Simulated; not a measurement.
AgAu:

```
CELL_PARAMETERS angstrom
2.91800 0.00000 0.00000
0.00000 2.91800 0.00000
0.00000 0.00000 4.18952
ATOMIC_POSITIONS crystal
Ag 0.00000 0.00000 0.00000
Au 0.50000 0.50000 0.50000
```

The cell was built by a generator and needn't be a form met in nature.

Base run:

| Quantity | Value |
| --- | --- |
| Program | unnamed code |
| Functional | r2SCAN |
| Potentials or basis | built-in PAW |
| Cutoff | 500 eV (not typed: the program's choice for these potentials) |
| k mesh | 9 × 9 × 6 |
| Occupations | fermi-dirac, width 0.05 eV |
| Spin | spin-orbit coupling, no magnetisation |

Its results: band gap on the k mesh none (metal or under the smearing width); pressure -4.0 GPa.

Question: The run is repeated on the same cell with these changes: spin from spin-orbit coupling, no magnetisation to no spin polarisation; potential files from those of the base run to others of the same set. What comes out?

Answer: Band gap on the k mesh none (metal or under the smearing width); pressure -3.2 GPa.

Caveats: the PAW data sets come from PBE, with cores solved anew for the run's functional, which leaves a small shift of forces and pressure; spin-orbit coupling is left out, which moves the levels of the heavy elements (some runs).

Wall time of the runs with 2 atoms in the input: r2SCAN band structure, 7.5 s; r2SCAN band structure with spin-orbit coupling, 39 s. They ran on 2 threads of Intel Xeon Platinum 8259CL (Skylake/Cascade Lake). This isn't a like-for-like benchmark. The hosts were shared, so the times are rough. The program was a development build.
